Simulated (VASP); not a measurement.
# Ir (Cmce) in VASP: a series of runs

One crystal, Ir, is run at these levels: PBE; tasks: single point, relaxation of cell and atoms.

Everything below comes from runs of VASP 6.6.1. Logs are shortened: lines on timing, memory, paths and dates and some standing lists are left out, and cuts for length are marked.

## (1) The structure

It takes space group Cmce (No. 64, orthorhombic). The conventional cell has a = 3.055 Å, b = 9.692 Å, c = 4.043 Å, α = 90.00°, β = 90.00°, γ = 90.00°. Ir (site symmetry m) is surrounded by 3 Ir at 2.00 to 2.03 Å.

The cell was built by a generator and needn't be a form met in nature.

## (2) Single point, PBE

Input file INCAR:

```
SYSTEM = Ir
PREC     = Accurate       ! precision mode
ENCUT    = 520            ! plane-wave cutoff, eV
EDIFF    = 1E-6           ! SCF threshold, eV
ISMEAR   = 0              ! smearing method
SIGMA    = 0.1            ! smearing width, eV
LREAL    = .False.        ! projectors in reciprocal space
LASPH    = .True.         ! aspherical terms in the spheres
NELM     = 100            ! most SCF steps
ALGO     = Normal         ! electronic algorithm
ISIF     = 2              ! what is computed and relaxed
LWAVE    = .False.        ! write WAVECAR
LCHARG   = .False.        ! write CHGCAR
GGA      = PE             ! functional
NBANDS   = 26             ! bands
```

Input file KPOINTS:

```
Automatic mesh
0
Gamma
  6 6 4
  0 0 0
```

Input file POSCAR:

```
Ir
1.0
    1.5276580251     -4.8460450948      0.0000000000
    1.5276580251      4.8460450948      0.0000000000
    0.0000000000      0.0000000000      4.0429861934
Ir
4
Direct
    0.0980000000      0.9020000000      0.9100000000
    0.5980000000      0.4020000000      0.5900000000
    0.9020000000      0.0980000000      0.0900000000
    0.4020000000      0.5980000000      0.4100000000
```

Potentials or basis: VASP PAW PBE potentials, release 64 (Ir).

Launch:

```sh
$ cat potpaw_PBE.64/Ir/POTCAR > POTCAR
$ mpirun -np 1 vasp_std > vasp.out
```

OUTCAR:

```text
SYSTEM = Ir
   PREC = Accurate
   ENCUT = 520
   EDIFF = 1E-6
   ISMEAR = 0
   LREAL = .False.
   LASPH = .True.
   NELM = 100
   ISIF = 2
   GGA = PE

 ion  position               nearest neighbor table
   1  0.098  0.902  0.910-   2 2.00   2 2.00   3 2.03   2 3.15   2 3.15   4 3.17   4 3.17   4 3.17
                             4 3.17   3 3.40   3 3.40
   2  0.598  0.402  0.590-   1 2.00   1 2.00   4 2.03   1 3.15   1 3.15   3 3.17   3 3.17   3 3.17
                             3 3.17   4 3.40   4 3.40
   3  0.902  0.098  0.090-   4 2.00   4 2.00   1 2.03   4 3.15   4 3.15   2 3.17   2 3.17   2 3.17
                             2 3.17   1 3.40   1 3.40
   4  0.402  0.598  0.410-   3 2.00   3 2.00   2 2.03   3 3.15   3 3.15   1 3.17   1 3.17   1 3.17
                             1 3.17   2 3.40   2 3.40

  LATTYP: Found a base centered orthorhombic cell.
 ALAT       =     3.0553160502
 B/A-ratio  =     3.1722054381
 C/A-ratio  =     1.3232628399

  Lattice vectors:

 A1 = (   1.5276580251,  -4.8460450948,   0.0000000000)
 A2 = (   1.5276580251,   4.8460450948,   0.0000000000)
 A3 = (   0.0000000000,   0.0000000000,   4.0429861934)

Analysis of symmetry for initial positions (statically):
=====================================================================
 Subroutine PRICEL returns:
 Original cell was already a primitive cell.

 Routine SETGRP: Setting up the symmetry group for a
 base centered orthorhombic supercell.

 Subroutine GETGRP returns: Found  8 space group operations
 (whereof  4 operations were pure point group operations)
 out of a pool of  8 trial point group operations.

The static configuration has the point symmetry C_2h.
 The point group associated with its full space group is D_2h.

Analysis of symmetry for dynamics (positions and initial velocities):
=====================================================================
 Subroutine PRICEL returns:
 Original cell was already a primitive cell.

 Routine SETGRP: Setting up the symmetry group for a
 base centered orthorhombic supercell.

 Subroutine GETGRP returns: Found  8 space group operations
 (whereof  4 operations were pure point group operations)
 out of a pool of  8 trial point group operations.

The dynamic configuration has the point symmetry C_2h.
 The point group associated with its full space group is D_2h.

 Subroutine INISYM returns: Found  8 space group operations
 (whereof  4 operations are pure point group operations),
 and found     1 'primitive' translations

----------------------------------------------------------------------------------------

                                     Primitive cell

  volume of cell :      59.8613

  direct lattice vectors                    reciprocal lattice vectors
     1.527658025 -4.846045095  0.000000000     0.327298382 -0.103176919  0.000000000
     1.527658025  4.846045095  0.000000000     0.327298382  0.103176919  0.000000000
     0.000000000  0.000000000  4.042986193     0.000000000  0.000000000  0.247341928

  length of vectors
     5.081130987  5.081130987  4.042986193     0.343175913  0.343175913  0.247341928

  position of ions in fractional coordinates (direct lattice)
     0.098000000  0.902000000  0.910000000
     0.598000000  0.402000000  0.590000000
     0.902000000  0.098000000  0.090000000
     0.402000000  0.598000000  0.410000000

  ion indices of the primitive-cell ions
   primitive index   ion index
                 1           1
                 2           2
                 3           3
                 4           4

----------------------------------------------------------------------------------------

 KPOINTS: Automatic mesh

Automatic generation of k-mesh.
 Grid dimensions read from file:
 generate k-points for:    6    6    4

 Generating k-lattice:

  Cartesian coordinates                     Fractional coordinates (reciprocal lattice)
     0.054549730 -0.017196153  0.000000000     0.166666667  0.000000000  0.000000000
     0.054549730  0.017196153  0.000000000     0.000000000  0.166666667  0.000000000
     0.000000000  0.000000000  0.061835482     0.000000000  0.000000000  0.250000000

  Length of vectors
     0.057195986  0.057195986  0.061835482

  Shift w.r.t. Gamma in fractional coordinates (k-lattice)
     0.000000000  0.000000000  0.000000000

 Subroutine IBZKPT returns following result:
 ===========================================

 Found     39 irreducible k-points:

 Following reciprocal coordinates:
            Coordinates               Weight
  0.000000  0.000000  0.000000      1.000000
  0.166667 -0.000000  0.000000      4.000000
  0.333333 -0.000000  0.000000      4.000000
  0.500000 -0.000000  0.000000      2.000000
  0.166667  0.166667  0.000000      2.000000
  0.333333  0.166667  0.000000      4.000000
[... 16 lines left out ...]
  0.333333  0.333333  0.250000      4.000000
  0.500000  0.333333  0.250000      8.000000
 [... further k-points ...]
   k-points           NKPTS =     39   k-points in BZ     NKDIM =     39   number of bands    NBANDS=     26
   number of dos      NEDOS =    301   number of ions     NIONS =      4
   total plane-waves  NPLWV =  48000
   dimension x,y,z NGX =    40 NGY =   40 NGZ =   30
   dimension x,y,z NGXF=    80 NGYF=   80 NGZF=   60
   ions per type =               4
   NGX,Y,Z   is equivalent  to a cutoff of  13.09, 13.09, 12.34 a.u.
   NGXF,Y,Z  is equivalent  to a cutoff of  26.17, 26.17, 24.67 a.u.
 SYSTEM =  Ir
   PREC   = accura    normal or accurate (medium, high low for compatibility)
   ISTART =      0    job   : 0-new  1-cont  2-samecut
   ICHARG =      2    charge: 1-file 2-atom 10-const
   ISPIN  =      1    spin polarized calculation?
   LNONCOLLINEAR =      F non collinear calculations
   LSORBIT =      F    spin-orbit coupling
   LASPH  =      T    aspherical Exc in radial PAW
   ENCUT  =  520.0 eV  38.22 Ry    6.18 a.u.   9.45  9.45  7.52*2*pi/ulx,y,z
   NELM   =    100;   NELMIN=  2; NELMDL= -5     # of ELM steps
   EDIFF  = 0.1E-05   stopping-criterion for ELM
   LREAL  =      F    real-space projection
   EDIFFG = 0.1E-04   stopping-criterion for IOM
   NSW    =      0    number of steps for IOM
   IBRION =     -1    ionic relax: 0-MD 1-quasi-New 2-CG
   NFREE  =      0    steps in history (QN), initial steepest desc. (CG)
   ISIF   =      2    stress and relaxation
   ISYM   =      2    0-nonsym 1-usesym 2-fastsym
   POTIM  = 0.5000    time-step for ionic-motion
   TEBEG  =    0.0;   TEEND  =   0.0 temperature during run
   PSTRESS=    0.0 pullay stress
   NELECT =      36.0000    total number of electrons
   NUPDOWN=      -1.0000    fix difference up-down
   EMIN   =  10.00;   EMAX   =-10.00  energy-range for DOS
   EFERMI =   0.00;   METHOD = LEGACY
   ISMEAR =     0;   SIGMA  =   0.10  broadening in eV -4-tet -1-fermi 0-gaus
   EFERMI_NEDOS =   21; number of points for ismear=-14 and -15
   IALGO  =     38    algorithm
   IMIX   =      4    mixing-type and parameters
     AMIX     =   0.40;   BMIX     =  1.00
     AMIX_MAG =   1.60;   BMIX_MAG =  1.00
  volume/ion in A,a.u.               =      14.97       100.99
  Fermi-wavevector in a.u.,A,eV,Ry     =   1.381848  2.611315 25.980390  1.909505
  Thomas-Fermi vector in A             =   2.506595
   LORBIT       =      0    0 simple, 1 ext, 2 COOP (PROOUT), +10 PAW based schemes
   GGA     = PE    functional components
   LHFCALC =     F    Hartree Fock is set to
   AEXX    =    0.0000 exact exchange contribution
   IVDW    =     0    specifies the selected vdW correction
   LEPSILON=     F    determine dielectric tensor
   LRPA    =     F    only Hartree local field effects (RPA)
 non-spin polarized calculation
 Gauss-broadening in eV      SIGMA  =   0.10
  energy-cutoff  :      520.00
  volume of cell :       59.86
 maximum number of plane-waves:      1637
 NGX is ok and might be reduce to    40
   NGX = 19   NGY = 19   NGZ = 15

 number of electron      36.0000000 magnetization

 Free energy of the ion-electron system (eV)
  ---------------------------------------------------
  ext. energy  EPLUGINS =         0.00000000
  ---------------------------------------------------
  free energy    TOTEN  =       -14.03454915 eV

  energy without entropy =      -14.01651196  energy(sigma->0) =      -14.02553055

 E-fermi :  10.5537     XC(G=0): -13.1709

 val. band max:       10.5301056803   @ k =   0.1667  -0.0000   0.5000
 cond. band min:      10.5556230799   @ k =   0.1667  -0.0000   0.2500
 fundamental gap:      0.0255173997
 Fermi energy:        10.5536584286

 k-point     1 :       0.0000    0.0000    0.0000
  band No.  band energies     occupation
      1      -0.7167      2.00000
      2      -0.2526      2.00000
      3       0.5370      2.00000
      4       0.9545      2.00000
      5       1.0569      2.00000
      6       1.4705      2.00000
[... 18 lines left out ...]
     25      16.3947      0.00000
     26      21.2787      0.00000

 k-point     2 :       0.1667   -0.0000    0.0000
  band No.  band energies     occupation
      1      -0.3973      2.00000
      2       0.0334      2.00000
      3       0.6997      2.00000
      4       0.9057      2.00000
      5       1.5277      2.00000
      6       1.6218      2.00000
[... 18 lines left out ...]
     25      17.0275      0.00000
     26      17.8457      0.00000

 k-point     3 :       0.3333   -0.0000    0.0000
  band No.  band energies     occupation
      1      -0.1132      2.00000
      2       1.1505      2.00000
      3       1.3915      2.00000
      4       1.6371      2.00000
      5       1.8101      2.00000
      6       1.9215      2.00000
[... 572 lines left out ...]
 k-point    23 :       0.3333    0.3333    0.2500
  band No.  band energies     occupation
      1      -0.0568      2.00000
      2       0.8011      2.00000
      3       1.1977      2.00000
      4       1.5386      2.00000
      5       2.3029      2.00000
      6       2.4787      2.00000
[... 18 lines left out ...]
     25      15.4040      0.00000
     26      19.6116      0.00000

 k-point    24 :       0.5000    0.3333    0.2500
  band No.  band energies     occupation
      1      -0.0019      2.00000
      2       0.6195      2.00000
      3       0.8664      2.00000
      4       1.1853      2.00000
      5       2.0203      2.00000
      6       2.2858      2.00000
[... 18 lines left out ...]
     25      18.2517      0.00000
     26      19.2265      0.00000

 [... further k-points ...]

------------------------ aborting loop because EDIFF is reached ----------------------------------------

  FORCE on cell =-STRESS in cart. coord.  units (eV):
  Direction    XX          YY          ZZ          XY          YZ          ZX
  --------------------------------------------------------------------------------------
  -------------------------------------------------------------------------------------
  Total       90.9350838     53.2582117     67.2458737      0.0000000      0.0000000      0.0000000
  in kB     2433.8634163   1425.4477766   1799.8253813      0.0000000      0.0000000      0.0000000
  external PRESSURE =    1886.3788581 kB  Pullay stress =       0.0000000 kB

 VOLUME and BASIS-vectors are now :
 -----------------------------------------------------------------------------
  energy-cutoff  :      520.00
  volume of cell :       59.86
      direct lattice vectors                 reciprocal lattice vectors
     1.527658025 -4.846045095  0.000000000     0.327298382 -0.103176919  0.000000000
     1.527658025  4.846045095  0.000000000     0.327298382  0.103176919  0.000000000
     0.000000000  0.000000000  4.042986193     0.000000000  0.000000000  0.247341928

 POSITION                                       TOTAL-FORCE (eV/Angst)
 -----------------------------------------------------------------------------------
      1.52766      3.89622      3.67912         0.000000    -15.145084     15.569478
      1.52766     -0.94982      2.38536         0.000000    -15.145084    -15.569478
      1.52766     -3.89622      0.36387         0.000000     15.145084    -15.569478
      1.52766      0.94982      1.65762         0.000000     15.145084     15.569478
 -----------------------------------------------------------------------------------
    total drift:                                0.000000      0.000000      0.000000

  FREE ENERGIE OF THE ION-ELECTRON SYSTEM (eV)
  ---------------------------------------------------
  free  energy   TOTEN  =       -14.0345491527 eV

  energy  without entropy=      -14.0165119568  energy(sigma->0) =      -14.02553055
```

Wall time 36 s (1 thread of Intel Xeon 6975P-C (Granite Rapids), shared host); peak memory 0.23 GiB.

Results:

```yaml
Free_energy: -14.0345 eV
Pressure: 188.6 GPa
Largest_force: 21.721 eV/Å
Band_gap_on_the_k_mesh: none (metal or under the smearing width)
```

Forces on the atoms (eV/Å):
```
Ir    0.000 -15.145  15.569
Ir    0.000 -15.145 -15.569
Ir    0.000  15.145 -15.569
Ir    0.000  15.145  15.569
```

Stress tensor (GPa, compression positive):
```
243.39   0.00   0.00
  0.00 142.54   0.00
  0.00   0.00 179.98
```

Caveat: the k mesh is coarse (spacing up to 0.39 Å⁻¹), so the values aren't converged; the pressure on the cell as given is tens of GPa; forces of over 1 eV/Å show positions far from the minimum, so gaps and moduli don't describe the material at rest. The run has no spin-orbit coupling, so splittings on Ir are missing.

(Continued in part 2 of 2.)
